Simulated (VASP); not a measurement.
# CaS in VASP: one cell, several levels of theory

Aim: gap, levels, forces and stress of CaS (CsCl type), under +5.8 % strain along x alone at fixed geometry. Runs: PBE, r2SCAN. The results are then set beside those of the unnamed code for the same cell. This is a trial cell built on a prototype, not taken from a measured structure, and it needn't be the compound's ground state.

Code: VASP 6.6.1. PAW datasets, plane waves. These are computed values for a spin-unpolarised cell that may be hypothetical; none is a measurement.

### 1 The system as given

The cell comes from an earlier relaxation with r2SCAN in another program, then strained, with the atoms relaxed again.

It is tetragonal, P4/mmm (No. 123); a = 3.477 Å, c = 3.678 Å in the conventional setting, 22.23 Å³ an atom. Ca has 8 S at 3.07 Å and 4 Ca at 3.48 Å; S has 8 Ca at 3.07 Å and 4 S at 3.48 Å.

Structure file:

```cif
data_structure
_symmetry_space_group_name_H-M 'P 1'
_symmetry_Int_Tables_number 1
_cell_length_a 3.6778
_cell_length_b 3.4769
_cell_length_c 3.4769
_cell_angle_alpha 90.000
_cell_angle_beta 90.000
_cell_angle_gamma 90.000
_cell_volume 44.46
loop_
_atom_site_label
_atom_site_type_symbol
_atom_site_fract_x
_atom_site_fract_y
_atom_site_fract_z
_atom_site_occupancy
Ca1 Ca 0.00000 0.00000 0.00000 1
S1 S 0.50000 0.50000 0.50000 1
```

### 2 Single point with PBE

INCAR reads:

```
ENCUT = 520.000000
SIGMA = 0.020000
EDIFF = 1.00e-07
GGA = PE
PREC = Accurate
IBRION = -1
ISIF = 2
ISMEAR = -1
NBANDS = 15
NELM = 120
NSW = 0
LASPH = .TRUE.
LCHARG = .FALSE.
LWAVE = .FALSE.
LREAL = .FALSE.
```

KPOINTS reads:

```
KPOINTS created by Atomic Simulation Environment
0
Gamma
8 8 8
0 0 0
```

KPOINTS_OPT reads:

```
special points
5
Reciprocal
0.0000000000 0.0000000000 0.0000000000 1
0.0000000000 0.5000000000 0.0000000000 1
0.5000000000 0.5000000000 0.0000000000 1
0.5000000000 0.5000000000 0.5000000000 1
0.5000000000 0.0000000000 0.5000000000 1
```

POSCAR reads:

```
Ca S
 1.0000000000000000
     3.6778282359999999    0.0000000000000000    0.0000000000000000
     0.0000000000000000    3.4768654150999998    0.0000000000000000
     0.0000000000000000    0.0000000000000000    3.4768654150999998
 Ca  S
   1   1
Cartesian
  0.0000000000000000  0.0000000000000000  0.0000000000000000
  1.8389141179999999  1.7384327075499999  1.7384327075499999
```

Potentials: the recommended PBE PAW datasets, 16 valence electrons in the neutral cell.

On the command line:

```bash
$ mpirun -np 1 vasp_std
```

Printed to the terminal (iteration lines stand in OSZICAR):

```text
POSCAR found type information on POSCAR CaS
 POSCAR found :  2 types and       2 ions
 LDA part: xc-table for (Slater+PW92), standard interpolation
 POSCAR, INCAR and KPOINTS ok, starting setup
 FFT: planning ... GRIDC
 FFT: planning ... GRID_SOFT
 FFT: planning ... GRID
 WAVECAR not read
 entering main loop
 Start KPOINTS_OPT (optional k-point list driver)
k-point batch [1-5\5]
```

OSZICAR:

```text
N       E                     dE             d eps       ncg     rms          rms(c)
DAV:   1     0.109801859524E+03    0.10980E+03   -0.76795E+03  2250   0.101E+03
DAV:   2    -0.507865646177E+01   -0.11488E+03   -0.10848E+03  2803   0.251E+02
DAV:   3    -0.966253851218E+01   -0.45839E+01   -0.45294E+01  3047   0.483E+01
DAV:   4    -0.984757184952E+01   -0.18503E+00   -0.18493E+00  3183   0.878E+00
DAV:   5    -0.984895596269E+01   -0.13841E-02   -0.13841E-02  3158   0.808E-01    0.543E+00
DAV:   6    -0.956732971736E+01    0.28163E+00   -0.34585E-01  2706   0.356E+00    0.346E+00
DAV:   7    -0.955390168816E+01    0.13428E-01   -0.10261E-01  3010   0.210E+00    0.180E+00
DAV:   8    -0.955694230368E+01   -0.30406E-02   -0.29424E-02  2369   0.120E+00    0.431E-01
DAV:   9    -0.955587580193E+01    0.10665E-02   -0.22401E-03  2908   0.385E-01    0.785E-02
DAV:  10    -0.955610916156E+01   -0.23336E-03   -0.29518E-04  3049   0.113E-01    0.430E-02
DAV:  11    -0.955614263597E+01   -0.33474E-04   -0.48995E-05  2757   0.519E-02    0.147E-02
DAV:  12    -0.955614277351E+01   -0.13753E-06   -0.14370E-06  2841   0.118E-02    0.107E-02
DAV:  13    -0.955614291092E+01   -0.13741E-06   -0.10932E-06  2964   0.643E-03    0.134E-03
DAV:  14    -0.955614271852E+01    0.19240E-06   -0.50079E-08  1650   0.210E-03    0.266E-04
DAV:  15    -0.955614269353E+01    0.24991E-07   -0.53309E-09  1370   0.728E-04
   1 F= -.95561427E+01 E0= -.95561427E+01  d E =-.793232E-11
       N       E                     dE             ncg
DAV:   1     0.144618543980E+04   -0.27256E+04      150
DAV:   2     0.901165204672E+03   -0.54502E+03      192
DAV:   3     0.879955977255E+03   -0.21209E+02      178
DAV:   4     0.878846259360E+03   -0.11097E+01      262
DAV:   5     0.878842991834E+03   -0.32675E-02      164
DAV:   6     0.878842925864E+03   -0.65970E-04      245
DAV:   7     0.878842924808E+03   -0.10560E-05      180
DAV:   8     0.878842924793E+03   -0.14945E-07      188
```

The lines after F= are the extra pass for the points of KPOINTS_OPT, at fixed density; their E is not a total energy.

From OUTCAR:

```text
k-points           NKPTS =     75   k-points in BZ     NKDIM =     75   number of bands    NBANDS=     15

   NELECT =      16.0000    total number of electrons

   dimension x,y,z NGX =    28 NGY =   28 NGZ =   28
   dimension x,y,z NGXF=    56 NGYF=   56 NGZF=   56

  energy-cutoff  :      520.00
  volume of cell :       44.46
      direct lattice vectors                 reciprocal lattice vectors
     3.677828236  0.000000000  0.000000000     0.271899593  0.000000000  0.000000000
     0.000000000  3.476865415  0.000000000     0.000000000  0.287615389  0.000000000
     0.000000000  0.000000000  3.476865415     0.000000000  0.000000000  0.287615389

 k-points in reciprocal lattice and weights: KPOINTS created by Atomic Simulation Env
   0.00000000  0.00000000  0.00000000       0.002
   0.12500000  0.00000000  0.00000000       0.004
   0.25000000  0.00000000  0.00000000       0.004
   0.37500000  0.00000000  0.00000000       0.004
   0.50000000  0.00000000  0.00000000       0.002
   0.00000000  0.12500000  0.00000000       0.008
   0.12500000  0.12500000  0.00000000       0.016
   0.25000000  0.12500000  0.00000000       0.016
[... 67 more k-points ...]

 E-fermi :   4.7722

 k-point     1 :       0.0000    0.0000    0.0000
  band No.  band energies     occupation
      1     -36.7068      2.00000
      2     -17.6139      2.00000
      3     -17.6139      2.00000
      4     -17.6095      2.00000
      5      -8.1172      2.00000
      6       3.0912      2.00000
      7       3.7222      2.00000
      8       3.7222      2.00000
      9       5.6075      0.00000
     10       5.7933      0.00000
     11       7.1247      0.00000
     12       9.1082      0.00000
     13       9.1082      0.00000
     14       9.3309      0.00000
     15      13.8232      0.00000

 k-point     2 :       0.1250    0.0000    0.0000
  band No.  band energies     occupation
      1     -36.7052      2.00000
      2     -17.6347      2.00000
      3     -17.6119      2.00000
      4     -17.6119      2.00000
      5      -8.0295      2.00000
      6       2.2659      2.00000
      7       3.6860      2.00000
      8       3.6860      2.00000
      9       5.8881      0.00000
     10       6.2705      0.00000
     11       7.6345      0.00000
     12       9.2038      0.00000
     13       9.2038      0.00000
     14       9.3626      0.00000
     15      13.4228      0.00000

 k-point     3 :       0.2500    0.0000    0.0000
  band No.  band energies     occupation
      1     -36.7014      2.00000
      2     -17.6947      2.00000
      3     -17.6069      2.00000
      4     -17.6069      2.00000
      5      -7.8049      2.00000
      6       1.0011      2.00000
      7       3.5994      2.00000
      8       3.5994      2.00000
      9       6.1421      0.00000
     10       7.2654      0.00000
     11       8.8033      0.00000
     12       9.4411      0.00000
     13       9.4754      0.00000
     14       9.4754      0.00000
     15      12.5389      0.00000

 k-point     4 :       0.3750    0.0000    0.0000
  band No.  band energies     occupation
      1     -36.6975      2.00000
      2     -17.7538      2.00000
      3     -17.6019      2.00000
      4     -17.6019      2.00000
      5      -7.5574      2.00000
      6       0.0557      2.00000
      7       3.5135      2.00000
      8       3.5135      2.00000
      9       6.4454      0.00000
     10       8.3693      0.00000
     11       9.5228      0.00000
     12       9.6925      0.00000
     13       9.8362      0.00000
     14       9.8362      0.00000
     15      11.7089      0.00000

 k-point     5 :       0.5000    0.0000    0.0000
  band No.  band energies     occupation
      1     -36.6959      2.00000
      2     -17.7779      2.00000
      3     -17.5998      2.00000
      4     -17.5998      2.00000
      5      -7.4463      2.00000
      6      -0.2951      2.00000
      7       3.4782      2.00000
      8       3.4782      2.00000
      9       6.5922      0.00000
     10       9.1062      0.00000
     11       9.5577      0.00000
     12       9.8359      0.00000
     13      10.0316      0.00000
     14      10.0316      0.00000
     15      11.3657      0.00000

 k-point     6 :       0.0000    0.1250    0.0000
  band No.  band energies     occupation
      1     -36.7037      2.00000
      2     -17.6531      2.00000
      3     -17.6104      2.00000
      4     -17.6056      2.00000
      5      -8.0112      2.00000
      6       2.7623      2.00000
      7       3.0683      2.00000
      8       3.7073      2.00000
      9       5.7682      0.00000
     10       6.2576      0.00000
     11       7.8576      0.00000
     12       9.1568      0.00000
     13       9.1577      0.00000
     14       9.3498      0.00000
     15      13.5652      0.00000

 k-point     7 :       0.1250    0.1250    0.0000
  band No.  band energies     occupation
      1     -36.7021      2.00000
      2     -17.6512      2.00000
      3     -17.6295      2.00000
      4     -17.6084      2.00000
      5      -7.9308      2.00000
      6       2.2675      2.00000
      7       2.8589      2.00000
      8       3.6909      2.00000
      9       6.1649      0.00000
     10       6.6032      0.00000
     11       8.0069      0.00000
     12       9.0221      0.00000
     13       9.4344      0.00000
     14       9.5523      0.00000
     15      13.5147      0.00000

 k-point     8 :       0.2500    0.1250    0.0000
  band No.  band energies     occupation
      1     -36.6983      2.00000
      2     -17.6894      2.00000
      3     -17.6436      2.00000
      4     -17.6035      2.00000
      5      -7.7257      2.00000
      6       1.0969      2.00000
      7       2.9168      2.00000
      8       3.6482      2.00000
      9       6.4072      0.00000
     10       7.5448      0.00000
     11       8.4168      0.00000
     12       8.9796      0.00000
     13       9.7658      0.00000
     14      10.1585      0.00000
     15      12.9381      0.00000

[... the tables of k-points 9 to 75 left out ...]

  Total       -2.4379018      0.2397072      0.2397072      0.0000000      0.0000000      0.0000000
  in kB      -87.8536054      8.6382241      8.6382241      0.0000000      0.0000000      0.0000000
  external PRESSURE =     -23.5257190 kB  Pullay stress =       0.0000000 kB

 POSITION                                       TOTAL-FORCE (eV/Angst)
 -----------------------------------------------------------------------------------
      0.00000      0.00000      0.00000         0.000000      0.000000      0.000000
      1.83891      1.73843      1.73843         0.000000      0.000000      0.000000
 -----------------------------------------------------------------------------------
    total drift:                               -0.000000      0.000000      0.000000

  FREE ENERGIE OF THE ION-ELECTRON SYSTEM (eV)
  ---------------------------------------------------
  free  energy   TOTEN  =        -9.5561426935 eV

  energy  without entropy=       -9.5561426935  energy(sigma->0) =       -9.55614269
```

Hardware: 1 MPI rank of Intel Xeon Platinum 8488C, shared host.

The levels at the points of KPOINTS_OPT are read from vasprun.xml.

Levels at the named points, in eV from the top of band v (v: the last filled band by count, c: the next):

| point | v−1 | v | c | c+1 |
| --- | --- | --- | --- | --- |
| Γ | -0.65 | -0.65 | 1.23 | 1.42 |
| X | -1.46 | -0.78 | 2.40 | 5.09 |
| M | -3.24 | 0.00 | 1.10 | 3.44 |
| R | -3.52 | -3.48 | 4.54 | 4.57 |

The PBE gap is 1.10 eV, direct at M. Pressure: -2.35 GPa; the forces vanish within 0.01 eV/Å.

(Part 1 of 2 ends here.)

Wall time of the runs with 2 atoms in the input: PBE single point, 40 s; r2SCAN single point, 2.9 min. They ran on one MPI rank of Intel Xeon Platinum 8488C. This isn't a like-for-like benchmark. The machines were shared, so the times are rough.
